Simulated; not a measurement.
**ScSnHg and ScCdSn: one element swapped**

```
Sc Hg Sn
1.0
     3.66102    6.34108    0.00000
    -3.66102    6.34108    0.00000
     0.00000    0.00000    4.48607
Sc Hg Sn
3 3 3
Direct
  0.56180 0.43820 0.50000
  0.43820 0.00000 0.50000
  0.00000 0.56180 0.50000
  0.24340 0.75660 0.00000
  0.75660 0.00000 0.00000
  0.00000 0.24340 0.00000
  0.66670 0.66660 0.00000
  0.33330 0.33340 0.00000
  0.00000 0.00000 0.50000
```

Computed with plane-wave PAW DFT: r2SCAN, 500 eV cutoff, 6×6×8 Γ-centred mesh, fermi-dirac occupations of width 0.100 eV. Spin: none. Single points at fixed atoms.

Now every Hg is replaced by Cd on the same fractional sites, and the cell goes from 23.14 to 22.95 Å³ an atom (a = 7.301 Å, b = 7.301 Å, c = 4.473 Å, α = 90.00°, β = 90.00°, γ = 60.00°; 6×6×8 Γ-centred mesh, fermi-dirac occupations of width 0.100 eV).

Problem. What changes?

Solution. The runs give:

```
      quantity  ScSnHg  ScCdSn
pressure (GPa)     1.3     0.7
```

Mean Bader charges in e: Hg -0.71 becomes Cd -0.24; Sc +1.44 → +1.41, Sn -0.73 → -1.17. Cd is less electronegative than Hg (Pauling 1.69 against 2.00), in the same group; its site ends 0.48 e more positive, as electronegativity suggests, and the Sn atoms together take up most of the change. Neither shows a clear gap on its mesh.

Origins: ScSnHg, a known structure type with other elements put in, at an estimated volume; ScCdSn, a known structure type with other elements put in, at an estimated volume. An invented cell need not be a known compound.

Caveats: atoms and cells are not relaxed; pressure is positive in compression; a dash marks a value that doesn't apply or isn't given.

Timing: of two timed runs behind this (inputs of 9 atoms), the shorter took 2.8 min of wall time and the longer 2.9 min, on one thread of Intel Xeon 6975P-C (Granite Rapids), where recorded. Some hosts were shared with other jobs. The program was a development build.
